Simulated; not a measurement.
# NbAs: one input, then a changed one

The cell was built from the rocksalt type and relaxed in the same program, and has space group Fm-3m; it needn't be a known or the stable phase.

First run: DFT, PBE, all-electron LAPW, scalar-relativistic.

Command: `dft run input.yaml --threads 1 --pin off --max-ram 2048MiB --backend cpu --events-out ev --progress --plain --runs-dir out` The run took 74 s on 1 thread of Arm Neoverse N1, on a shared host.

```yaml
crystal:
  lattice:
    - [0.0, 2.6376010551, 2.6376010551]
    - [2.6376010551, 0.0, 2.6376010551]
    - [2.6376010551, 2.6376010551, 0.0]
  atoms:
    - { symbol: Nb, position: [0.0, 0.0, 0.0] }
    - { symbol: As, position: [0.5, 0.5, 0.5] }
kpoints:
  mp_grid: { grid: [11, 11, 11] }
  band_path:
    path:
      - [0.0, 0.0, 0.0]
      - [0.5, 0.0, 0.5]
      - [0.625, 0.25, 0.625]
      - [0.375, 0.375, 0.75]
      - [0.0, 0.0, 0.0]
      - [0.5, 0.5, 0.5]
      - [0.5, 0.25, 0.75]
      - [0.5, 0.0, 0.5]
    npoints: 14
scf:
  occupations: { method: fermi_dirac, width: 0.05 }
hamiltonian:
  xc: pbe
  pseudopotentials: { kind: all_electron, lapw: { basis_error: 0.00025 } }
output:
  forces: true
  stress: true
  eigenvalues: true
  fatbands: true
  populations: true
  dos: { projected: true, de: 0.2, e_range: [-14, 8] }
```

Result: converged; pressure -0.02 GPa; no gap on the k mesh; 9 SCF iterations.

The input is then changed:

```diff
@@ -8,5 +8,5 @@
     - { symbol: As, position: [0.5, 0.5, 0.5] }
 kpoints:
-  mp_grid: { grid: [11, 11, 11] }
+  mp_grid: { grid: [9, 9, 9] }
   band_path:
     path:
@@ -21,14 +21,13 @@
     npoints: 14
 scf:
-  occupations: { method: fermi_dirac, width: 0.05 }
+  occupations: { method: methfessel_paxton, width: 0.15 }
 hamiltonian:
   xc: pbe
   pseudopotentials: { kind: all_electron, lapw: { basis_error: 0.00025 } }
+  hubbard: { sites: [{ species: Nb, l: d, u_eff: 1.0 }], double_counting: amf }
 output:
   forces: true
   stress: true
   eigenvalues: true
-  fatbands: true
   populations: true
-  dos: { projected: true, de: 0.2, e_range: [-14, 8] }
```

(1) Predict the outcome of the changed run.

Results:

(1) It converged; pressure 0.02 GPa; no gap on the k mesh; 9 SCF iterations.
